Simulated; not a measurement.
Method: DFT PBE, scalar-relativistic, plane waves, PAW. All cells share a 420 eV cutoff and Γ-centred k meshes spaced about 0.3 Å⁻¹ or finer (0.25 for metals, 2π included). No spin polarisation in the final relaxations.

Temperature and zero-point effects are left out. All come from trial cells, and lower structures may exist.

Problem. These unrelaxed guesses for Si5PdW are each relaxed within their symmetry. Order them by the energy at which they end, lowest first.
A.

```
CELL_PARAMETERS angstrom
3.78739 0.00000 0.00000
0.00000 3.78739 0.00000
0.00000 0.00000 6.55734
ATOMIC_POSITIONS crystal
Si 0.50000 0.00000 0.81448
Si 0.50000 0.00000 0.18552
Si 0.00000 0.50000 0.81448
Si 0.00000 0.50000 0.18552
Si 0.00000 0.00000 0.50000
Pd 0.00000 0.00000 0.00000
W 0.50000 0.50000 0.50000
```

B.

```
CELL_PARAMETERS angstrom
3.98000 0.00000 0.00000
0.00000 3.98000 0.00000
0.00000 0.00000 6.50000
ATOMIC_POSITIONS crystal
Si 0.00000 0.50000 0.69500
Si 0.50000 0.00000 0.69500
Si 0.00000 0.50000 0.30500
Si 0.50000 0.00000 0.30500
Si 0.50000 0.50000 0.00000
Pd 0.00000 0.00000 0.00000
W 0.00000 0.00000 0.50000
```

Solution. A (ends in P4/mmm, 0 meV/atom), B (ends in P4/mmm, 156 meV/atom). Even the lowest end lies +0.12 eV/atom against the elements.

Spin–orbit coupling, which can matter for W, is left out. Cells relaxed within their symmetry can be saddle points; a later kick test found a lower structure for Si5PdW P4/mmm. Some structure types and database cells were kept out of the candidates from the start, so a known form may be missing.

Cost: 4 of the runs behind this (PBE cell relaxation; inputs of 7 atoms) needed 20 s to 1.8 min of wall time each, on one thread of Intel Xeon at 2.7 GHz. Launch command: `dft run input.yaml --threads 1 --pin off --max-ram 2560MiB --backend cpu --events-out ev --progress --plain --runs-dir out`. The hosts were shared with other jobs. The program was a development build.
